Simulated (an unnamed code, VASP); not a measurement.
# Al28N27 (start site: Al_i (6-fold void)): VASP beside the unnamed code

Aim: how closely do two programs agree when they are given the same cell, functional and k mesh? The cell is taken from a series of runs on this material, whose earlier steps may have relaxed, scaled, displaced or heated it; both programs get it as it stands.

Method: plane waves, with VASP 6.6.1 beside it; r2SCAN, in the unnamed code.

### Step 1. The structure

The cell holds 55 atoms: 28 Al and 27 N. Cell: a = 9.270 Å, b = 9.270 Å, c = 9.270 Å, α = 60.0°, β = 60.0°, γ = 60.0°. It derives from AlN (AlN (F-43m)). Nearest the centre at fractional (0.875, 0.208, 0.208): Al28 at 0.93 Å, N48 at 1.73 Å, N50 at 1.74 Å, N29 at 1.74 Å, Al23 at 2.02 Å, Al2 at 2.02 Å, Al4 at 2.02 Å, N47 at 2.74 Å. The cell carries charge +3.

Coordinates:

```cif
data_structure
_symmetry_space_group_name_H-M 'P 1'
_symmetry_Int_Tables_number 1
_cell_length_a 9.2697
_cell_length_b 9.2697
_cell_length_c 9.2697
_cell_angle_alpha 60.000
_cell_angle_beta 60.000
_cell_angle_gamma 60.000
_cell_volume 563.22
loop_
_atom_site_label
_atom_site_type_symbol
_atom_site_fract_x
_atom_site_fract_y
_atom_site_fract_z
_atom_site_occupancy
Al1 Al 0.01720 0.98357 0.98327 1
Al2 Al 0.01798 0.98365 0.35097 1
Al3 Al 0.00143 0.99964 0.66723 1
Al4 Al 0.01798 0.35126 0.98335 1
Al5 Al 0.00168 0.33496 0.33463 1
Al6 Al 0.00165 0.33494 0.66443 1
Al7 Al 0.00144 0.66756 0.99930 1
Al8 Al 0.00165 0.66474 0.33462 1
Al9 Al 0.00142 0.66754 0.66722 1
Al10 Al 0.33842 0.99908 0.99875 1
Al11 Al 0.33427 0.99965 0.33438 1
Al12 Al 0.33422 0.99965 0.66718 1
Al13 Al 0.33427 0.33472 0.99930 1
Al14 Al 0.33145 0.33494 0.33462 1
Al15 Al 0.33425 0.33471 0.66722 1
Al16 Al 0.33422 0.66751 0.99930 1
Al17 Al 0.33426 0.66755 0.33437 1
Al18 Al 0.33408 0.66737 0.66701 1
Al19 Al 0.66554 0.99883 0.99851 1
Al20 Al 0.65028 0.98357 0.35019 1
Al21 Al 0.66578 0.99907 0.67140 1
Al22 Al 0.65028 0.35048 0.98327 1
Al23 Al 0.65036 0.35127 0.35097 1
Al24 Al 0.66635 0.33472 0.66723 1
Al25 Al 0.66579 0.67170 0.99875 1
Al26 Al 0.66636 0.66756 0.33438 1
Al27 Al 0.66636 0.66750 0.66718 1
Al28 Al 0.83422 0.16750 0.16722 1
N29 N 0.07319 0.08780 0.08750 1
N30 N 0.08613 0.08539 0.41909 1
N31 N 0.08589 0.08532 0.74598 1
N32 N 0.08612 0.41941 0.08506 1
N33 N 0.08429 0.41758 0.41727 1
N34 N 0.08611 0.41940 0.74589 1
N35 N 0.08590 0.74629 0.08500 1
N36 N 0.08612 0.74619 0.41908 1
N37 N 0.08388 0.75107 0.75073 1
N38 N 0.41691 0.08465 0.08432 1
N39 N 0.41300 0.08533 0.41887 1
N40 N 0.41714 0.08461 0.75012 1
N41 N 0.41300 0.41919 0.08500 1
N42 N 0.41290 0.41941 0.41908 1
N43 N 0.41778 0.41717 0.75073 1
N44 N 0.41715 0.75044 0.08427 1
N45 N 0.41779 0.75108 0.41682 1
N46 N 0.41772 0.75101 0.75067 1
N47 N 0.75433 0.08762 0.08732 1
N48 N 0.75451 0.08780 0.40620 1
N49 N 0.75136 0.08465 0.74987 1
N50 N 0.75451 0.40648 0.08750 1
N51 N 0.75210 0.41941 0.41909 1
N52 N 0.75204 0.41918 0.74598 1
N53 N 0.75136 0.75019 0.08432 1
N54 N 0.75204 0.74628 0.41887 1
N55 N 0.75132 0.75043 0.75012 1
```

### Step 2. VASP: single point, r2SCAN, pair 1

A single point takes one fixed geometry, so differences don't come from the geometry; what else differs is listed under the comparison.

Lines of VASP's logs that name or quote its potential files are left out.

Input file INCAR:

```
SYSTEM = Al28N27
PREC = Accurate
ENCUT = 580
EDIFF = 1E-06
NELM = 120
ISMEAR = -1
SIGMA = 0.01
LREAL = Auto
ALGO = Normal
METAGGA = R2SCAN
LASPH = .TRUE.
NELECT = 216
NBANDS = 152
LORBIT = 11
LWAVE = .FALSE.
LCHARG = .FALSE.
ISIF = 2
ISYM = 2
GGA_COMPAT = .FALSE.
EFERMI = MIDGAP
LMIXTAU = .TRUE.
KPAR = 2
```

Input file POSCAR:

```
Al28N27
1.0
    0.0000000000      6.5546377405      6.5546377405
    6.5546377405      0.0000000000      6.5546377405
    6.5546377405      6.5546377405      0.0000000000
Al N
28 27
Direct
    0.0171961195      0.9835724056      0.9832685440
    0.0179801314      0.9836488438      0.3509666160
    0.0014282498      0.9996429636      0.6672333707
    0.0179751747      0.3512632429      0.9833534774
    0.0016762189      0.3349642870      0.3346320282
    0.0016482535      0.3349363217      0.6644323110
    0.0014356415      0.6675581347      0.9993017224
    0.0016548609      0.6647422231      0.3346156218
    0.0014230082      0.6675390352      0.6672187105
    0.3384150053      0.9990804060      0.9987541068
    0.3342711304      0.9996498994      0.3343783798
    0.3342160509      0.9996457013      0.6671823967
    0.3342700666      0.3347237097      0.9993017224
    0.3314541549      0.3349429291      0.3346156218
    0.3342509671      0.3347110764      0.6672187105
    0.3342240717      0.6675121399      0.9993015766
    0.3342574888      0.6675455569      0.3343716227
    0.3340818976      0.6673699658      0.6670131070
    0.6655411132      0.9988291813      0.9985064936
    0.6502784260      0.9835664941      0.3501867099
    0.6657821882      0.9990702563      0.6714037794
    0.6502843374      0.3504841877      0.9832685440
    0.6503607758      0.3512681995      0.3509666160
    0.6663548954      0.3347163179      0.6672333707
    0.6657923379      0.6717030734      0.9987541068
    0.6663618313      0.6675591986      0.3343783798
    0.6663576332      0.6675041191      0.6671823967
    0.8342157888      0.1675038570      0.1672190520
    0.0731905732      0.0878026998      0.0875042772
    0.0861251790      0.0853915022      0.4190890256
    0.0858947451      0.0853243224      0.7459822624
    0.0861246838      0.4194127519      0.0850639545
    0.0842892910      0.4175773591      0.4172705531
    0.0861077541      0.4193958222      0.7458870887
    0.0859046149      0.7462865664      0.0850023626
    0.0861172307      0.7461865655      0.4190785736
    0.0838833012      0.7510712687      0.7507287422
    0.4169050513      0.0846526779      0.0843152167
    0.4129954457      0.0853325586      0.4188669528
    0.4171442302      0.0846057889      0.7501199297
    0.4129984983      0.4191926830      0.0850023626
    0.4128984973      0.4194052988      0.4190785736
    0.4177832006      0.4171713693      0.7507287422
    0.4171523445      0.7504404126      0.0842705936
    0.4177871478      0.7510752160      0.4168187885
    0.4177187814      0.7510068495      0.7506651416
    0.7543305489      0.0876186170      0.0873225773
    0.7545103524      0.0877984205      0.4061961039
    0.7513586321      0.0846467002      0.7498741889
    0.7545146316      0.4064786413      0.0875042772
    0.7521034340      0.4194132472      0.4190890256
    0.7520362542      0.4191828132      0.7459822624
    0.7513646098      0.7501931194      0.0843152167
    0.7520444905      0.7462835138      0.4188669528
    0.7513177208      0.7504322984      0.7501199297
```

Input file KPOINTS:

```
Points of the shifted mesh
8
Reciprocal
 0.2500000000  0.2500000000  0.2500000000 1
 0.2500000000  0.2500000000  0.7500000000 1
 0.2500000000  0.7500000000  0.2500000000 1
 0.2500000000  0.7500000000  0.7500000000 1
 0.7500000000  0.2500000000  0.2500000000 1
 0.7500000000  0.2500000000  0.7500000000 1
 0.7500000000  0.7500000000  0.2500000000 1
 0.7500000000  0.7500000000  0.7500000000 1
```

Potentials, in the order of the species: Al and N (PBE family, release 64).

On the command line:

```console
> mpirun -np 8 vasp_std
```

Numbers of over 12 decimals in the logs are rounded to 6 here.

Output:

```text
[banner, memory and clock lines left out]
running    8 mpi-ranks, on    1 nodes
[...]
|                                                                             |
|           W    W    AA    RRRRR   N    N  II  N    N   GGGG   !!!           |
|           W    W   A  A   R    R  NN   N  II  NN   N  G    G  !!!           |
|           W    W  A    A  R    R  N N  N  II  N N  N  G       !!!           |
|           W WW W  AAAAAA  RRRRR   N  N N  II  N  N N  G  GGG   !            |
|           WW  WW  A    A  R   R   N   NN  II  N   NN  G    G                |
|           W    W  A    A  R    R  N    N  II  N    N   GGGG   !!!           |
|                                                                             |
|     For optimal performance we recommend to set                             |
|       NCORE = 2 up to number-of-cores-per-socket                            |
|     NCORE specifies how many cores store one orbital (NPAR=cpu/NCORE).      |
|     This setting can greatly improve the performance of VASP for DFT.       |
[...]
DAV:   2    -0.552713110101E+03   -0.13644E+04   -0.12973E+04  2992   0.292E+02
DAV:   3    -0.658521902197E+03   -0.10581E+03   -0.10494E+03  2944   0.877E+01
DAV:   4    -0.660066356602E+03   -0.15445E+01   -0.15407E+01  2864   0.112E+01
DAV:   5    -0.660092953238E+03   -0.26597E-01   -0.26582E-01  3056   0.139E+00BRMIX: very serious problems
 the old and the new charge density differ
 old charge density:   219.00000 new  216.00000
BRMIX: very serious problems
 the old and the new charge density differ
 old charge density:   219.00000 new  216.00000
    0.461E+01
DAV:   6    -0.562349042994E+03    0.97744E+02   -0.20389E+02  2816   0.316E+01    0.209E+01
DAV:   7    -0.542301373195E+03    0.20048E+02   -0.10047E+01  2712   0.980E+00    0.119E+01
DAV:   8    -0.563795085891E+03   -0.21494E+02   -0.18541E+01  2752   0.117E+01    0.746E+00
DAV:   9    -0.542276882874E+03    0.21518E+02   -0.11158E+01  2488   0.102E+01    0.132E+00
[...]
DAV:  20    -0.546141931209E+03    0.43169E-05   -0.32018E-06  2592   0.567E-03    0.449E-02
DAV:  21    -0.546141950068E+03   -0.18859E-04   -0.95372E-06  2592   0.126E-02    0.228E-02
DAV:  22    -0.546141950486E+03   -0.41727E-06   -0.49531E-06  2544   0.963E-03
   1 F= -.54614195E+03 E0= -.54614195E+03  d E =0.000000E+00
```

Hardware: 8 MPI ranks of Intel Xeon 6975P-C (Granite Rapids), shared host.

Parts of OUTCAR (step 2):

```text
  Total      -15.6098701    -15.6098701    -15.6106185     -0.6755262     -0.6819779     -0.6819776
  in kB      -44.4051961    -44.4051961    -44.4073251     -1.9216607     -1.9400138     -1.9400130
  external PRESSURE =     -44.4059058 kB  Pullay stress =       0.0000000 kB

 POSITION                                       TOTAL-FORCE (eV/Angst)
 -----------------------------------------------------------------------------------
     12.89193      6.55768      6.55968         0.040094      0.036297      0.038727
      8.74792      2.41831      6.56532         0.034083      0.012687      0.035522
     10.92577      4.38283      6.56166         0.051556      0.030305      0.034638
      8.74793      6.56335      2.42022         0.033193      0.033193      0.013625
      4.38896      2.20438      2.20656         0.028258      0.028258      0.027633
      6.55050      4.36592      2.20619         0.044421      0.044421      0.012129
     10.92566      6.55947      4.38501         0.049739      0.036008      0.028313
      6.55043      2.20413      4.36799         0.044629      0.012325      0.044818
      8.74885      4.38270      4.38480         0.056327      0.040815      0.035616
     13.09508      8.76466      8.76680         0.093490      0.009257      0.009145
      8.74407      4.38276      8.74337         0.036574      0.028049      0.048819
     10.92545      6.56380      8.74298         0.038866      0.031135      0.033331
      8.74405      8.74108      4.38501         0.036008      0.049739      0.028313
      4.38871      4.36585      4.36799         0.012325      0.044629      0.044818
[...]
-----------------------------------------------------------------------------------
    total drift:                                0.062148     -0.003916     -0.005717

  FREE ENERGIE OF THE ION-ELECTRON SYSTEM (eV)
  ---------------------------------------------------
  free  energy   TOTEN  =      -546.1419504856 eV

  energy  without entropy=     -546.1419504856  energy(sigma->0) =     -546.14195049

[... 1 further part left out ...]
```

The cell is charged against a uniform background.

The run ends at a pressure of -4.44 GPa, with forces up to 0.19 eV/Å.

### Step 3. The unnamed code: single point, r2SCAN, pair 1

The unnamed code runs on its default PAW (the set named soft_2) files.

The same cell, functional, mesh and smearing now go to the unnamed code.

Input file input.yaml:

```yaml
crystal:
  checkpoint: "../qp3.relax.run"
  host: checkpoint
total_charge: 3
basis:
  ecutwfc: 500
  xc_grid: 2
hamiltonian:
  xc: r2scan
kpoints:
  mp_grid: { grid: [2, 2, 2], shift: [0.5, 0.5, 0.5] }
scf:
  occupations: { method: fermi_dirac, width: 0.01 }
  max_iter: 60
output:
  forces: true
  eigenvalues: true
  charged_corrections:
    epsilon: 4.64
    static_epsilon: 8.52
    defect_position: [0.875, 0.208333, 0.208333]
  eigenstates: { localisation: true }
  populations: true
  band_densities: [{ bands: [v1, v1] }, { bands: [c1, c1] }]
  write_density: true
  write_potential: true
  volumetric_format: npy
checkpoint:
  read: "../qp3.relax.run"
  write: "../qp3.point.run"
  compress: false
  write_wavefunctions: false
  write_every: 100000
```

On the command line:

```console
> dft run input.yaml --threads 4 --pin off --max-ram 7536MiB --backend cpu --events-out ev --progress --plain --runs-dir out
```

Output:

```text
Warning: the atoms were moved onto the symmetric positions of the space group found under crystal.symmetry.tolerance 1.0e-5 (fractional; no operation is sought that the atoms, as they stand in a round, miss by more than twice it, and no atom is moved by as much as it), and the run uses the moved positions. Before a round's move an operation carried an atom to 8.16e-5 Å from where it should land, the largest such dist [...]
[...]
atom  19  Al     0.08074706     0.01395401     0.01430069
  atom  20  N     -0.03437699    -0.03995214    -0.03903442
  atom  21  Al     0.03689004     0.03577885     0.04576741
  atom  22  N      0.00749671    -0.06195584    -0.04409403
  atom  23  Al     0.03701528     0.03766897     0.03700897
  atom  24  N     -0.03395989    -0.06958660    -0.03319210
  atom  25  Al     0.03666788     0.04576870     0.03669901
  atom  26  N      0.00778325    -0.04485852    -0.06174169
  atom  27  Al     0.02303035     0.04724291     0.04831800
  atom  28  N     -0.04453019    -0.05538441    -0.05503070
  atom  29  Al     0.04148831     0.05244133     0.04173028
  atom  30  N     -0.03896529    -0.05546076    -0.03889257
  atom  31  Al     0.03674807     0.03674807     0.03839225
  atom  32  N     -0.03376097    -0.03376097    -0.06889981
  atom  33  Al     0.04146669     0.04146669     0.05358341
  atom  34  N     -0.03925851    -0.03925851    -0.05500623
  atom  35  Al     0.03994611     0.03994611     0.04069450
  atom  36  N     -0.03954841    -0.03954841    -0.03887720
  atom  37  Al     0.06054474     0.06054474     0.06106256
  atom  38  N     -0.07336516    -0.07336516    -0.07305737
  atom  39  Al     0.03751078     0.03751078     0.01413344
  atom  40  N      0.08323582     0.08323582    -0.10154856
  atom  41  Al     0.01385906     0.01385906     0.08165795
  atom  42  N     -0.03972734    -0.03972734    -0.03399803
[...]
atom  48  N     -0.06201632    -0.04490087     0.00849333
  atom  49  Al     0.01395401     0.08074706     0.01430069
  atom  50  N     -0.03995214    -0.03437699    -0.03903442
  atom  51  Al     0.03577885     0.03689004     0.04576741
  atom  52  N     -0.06195584     0.00749671    -0.04409403
  atom  53  Al     0.03766897     0.03701528     0.03700897
  atom  54  N     -0.06958660    -0.03395989    -0.03319210
  atom  55  Al    -0.04221648    -0.04221648    -0.04269106
  max |Σ_I F_I| component: 8.22e-2 eV/Å
--- Charged-cell corrections in eV (Makov–Payne, q = +3.000 e, ε = 4.640 of the electrons, 8.520 with the ions) ---
  F (periodic)     = -25632.768790  (uncorrected; the corrections below are reported, never added to it)
  E_corr1          = +4.884205  (monopole, q²α_M/2εL)
  F Makov-Payne    = n/a  (the rows are of the electrons' constant alone; dft place-levels tells what screens the charge)
  no potential alignment in this run, which stands beside a crystal: run the host's input off dft write-host-input, and read the two finished runs by dft place-levels (neither reads a slab, a wire or a sheet, whose cell leaves a vacuum)
--- Band table (eV) ---
  k-point 0: bands = ["-9.4054", "-8.3555", "-8.0178", "-8.0178", "-7.9679", "-7.5586", "-7.4044", "-7.4044", "-7.2868", "-7.2062", "-7.2062", "-7.0476", "-6.9038", "-6.9038", "-6.7432", "-6.5792", "-6.5791", "-6.5495", "-6.4436", "-6.4435", "-6.3738", "-6.2278", "-6.2278", "-6.2144", "-6.0846", "-6.0846", "-6.0790", "0.7911", "1.2614", "1.4005", "1.4005", "1.9381", "1.9381", "1.9741", "2.1178", "2.1178", "2.2831", " [...]
  k-point 1: bands = ["-9.3560", "-8.3733", "-8.1880", "-8.0693", "-7.8450", "-7.7229", "-7.5053", "-7.4278", "-7.3098", "-7.0432", "-7.0033", "-6.9596", "-6.8283", "-6.8091", "-6.6942", "-6.6935", "-6.6092", "-6.5210", "-6.5200", "-6.4352", "-6.4300", "-6.3525", "-6.1738", "-6.1321", "-6.1063", "-6.0979", "-6.0564", "0.6110", "1.0136", "1.1855", "1.2520", "1.6524", "1.7839", "1.8240", "1.9260", "1.9571", "2.0775", " [...]
  k-point 2: bands = ["-9.3560", "-8.3733", "-8.1880", "-8.0693", "-7.8450", "-7.7228", "-7.5053", "-7.4278", "-7.3098", "-7.0432", "-7.0032", "-6.9596", "-6.8284", "-6.8091", "-6.6943", "-6.6935", "-6.6092", "-6.5210", "-6.5199", "-6.4352", "-6.4299", "-6.3526", "-6.1738", "-6.1322", "-6.1063", "-6.0979", "-6.0565", "0.6110", "1.0136", "1.1855", "1.2520", "1.6525", "1.7839", "1.8241", "1.9260", "1.9571", "2.0775", " [...]
--- Löwdin populations: 55 sites ---
  site symbol       q [e]
     0     Al      1.8140
     1      N      5.9878
     2     Al      1.8148
     3      N      6.0486
     4     Al      1.8358
     5      N      6.0488
     6     Al      1.8148
     7      N      6.0486
     8     Al      1.8086
     9      N      6.0481
    10     Al      1.8088
    11      N      6.0487
    12     Al      1.8358
    13      N      6.0488
    14     Al      1.8088
    15      N      6.0487
    16     Al      1.8357
    17      N      6.0334
    18     Al      1.8328
    19      N      6.0284
    20     Al      1.8358
    21      N      6.0488
    22     Al      1.8356
    23      N      6.0290
[...]
47      N      6.0488
    48     Al      1.8328
    49      N      6.0284
    50     Al      1.8358
    51      N      6.0488
    52     Al      1.8356
    53      N      6.0290
    54     Al      1.9336
  spilling = 0.008589 (of n_electrons = 216.000000)
--- Band densities, each state counted as filled ---
  window                                       electrons  max residual (eV)  cut levels
  bands: [v1, v1]                               2.000000             3.4e-9           1
  bands: [c1, c1]                               2.000000             1.6e-4           1
```

Run time: 37 s. Hardware: 4 threads of Arm Neoverse V1, shared host; peak memory 2 GiB.

### Step 4. Differences

Known differences besides the potentials themselves: VASP keeps PBE cores, the unnamed code makes them for the functional; the cutoff is 500 eV in the unnamed code and 580 eV in VASP (PREC = Accurate, projectors in real space). Total energies have different zeros and are not compared.

Both answers:

```tsv
quantity	unnamed code	VASP	difference
gap on the k mesh (eV)	4.145	4.136	+0.010
```

Forces on 7 of the 55 atoms, those with the largest forces and the largest differences (eV/Å; atoms numbered as in POSCAR):

```tsv
atom	unnamed code x, y, z	VASP x, y, z
Al19	0.061, 0.061, 0.061	0.071, 0.071, 0.070
N29	-0.102, 0.084, 0.084	-0.120, 0.100, 0.101
N34	-0.056, -0.056, -0.044	-0.069, -0.069, -0.041
N36	-0.055, -0.045, -0.055	-0.068, -0.042, -0.069
N47	-0.073, -0.073, -0.073	-0.088, -0.088, -0.087
N48	0.083, 0.083, -0.102	0.099, 0.099, -0.118
N50	0.084, -0.102, 0.084	0.100, -0.120, 0.101
```

The forces differ by 8.8 meV/Å r.m.s., which is 17.2 % of the r.m.s. force of 0.051 eV/Å (both taken over all components). A gap on the mesh is an upper bound, since the band edges may lie between its points. VASP's last cycles still show a density residual of 2e-03, so its state may not be settled. The cell carries a charge of +3 e against a uniform background, so its pressure also hangs on how the neutralising background is counted, and in a defect's cell a gap may be the spacing between its levels.

### Step 5. The unnamed code: single point, r2SCAN, pair 2

A single point takes one fixed geometry, so differences don't come from the geometry; what else differs is listed under the comparison.

The cell is taken from a series of runs on this material, whose earlier steps may have relaxed, scaled, displaced or heated it; both programs get it as it stands.

Changes to input.yaml since step 3:

```diff
@@ -1,5 +1,5 @@
 crystal:
-  checkpoint: "../qp3.relax.run"
+  checkpoint: "../qp1.relax.run"
   host: checkpoint
-total_charge: 3
+total_charge: 1
 basis:
@@ -28,4 +28,4 @@
 checkpoint:
-  read: "../qp3.relax.run"
-  write: "../qp3.point.run"
+  read: "../qp1.relax.run"
+  write: "../qp1.point.run"
   compress: false
```

Output:

```text
crystal.checkpoint: the structure is that of <dir>, a `relax` run, at its step 13: its result, under r2scan at a charge of 1 e; 55 atoms read, 0 with a starting moment; crystal.structure_sha256 for this input is
[...]
Crystal: 55 atoms, lattice volume = 563.217 Å³
Basis set: ecut = 500 eV, 14331 PW (Γ), exchange–correlation on 144×144×144 points (8 copies of the dense FFT grid, shifted against one another)
[...]
6     Al      1.9144
     7      N      6.0755
[...]
51      N      6.0677
    52     Al      1.8609
    53      N      6.0511
    54     Al      2.1645
  spilling = 0.009485 (of n_electrons = 218.000000)
--- Band densities, each state counted as filled ---
  window                                       electrons  max residual (eV)  cut levels
  bands: [v1, v1]                               2.000000             1.8e-9           0
  bands: [c1, c1]                               2.000000             2.0e-4           1
[key lines of the parts left out:]
SCF converged after 8 iterations
Free energy (F): -25609.890035 eV
Fermi energy:    11.071347 eV
```

Run time: 51 s. Hardware: 4 threads of Arm Neoverse V1, shared host; peak memory 2.5 GiB.

(Part 1 of 2 ends here.)

[Lines on the potential files, build, host, timing and source positions are cut from VASP's logs without a mark.]

[Logs are printed without paths, hosts, clocks, repeated set-up lines and the standing remarks that a program may print on its own settings, such as how far it seeks lower states.]

[Hosts, paths, dates, database ids (printed as entryN), source tags and the programs' standing remarks are cut or masked in the printed files.]

[VASP runs that did not converge can be left out without a line of their own.]
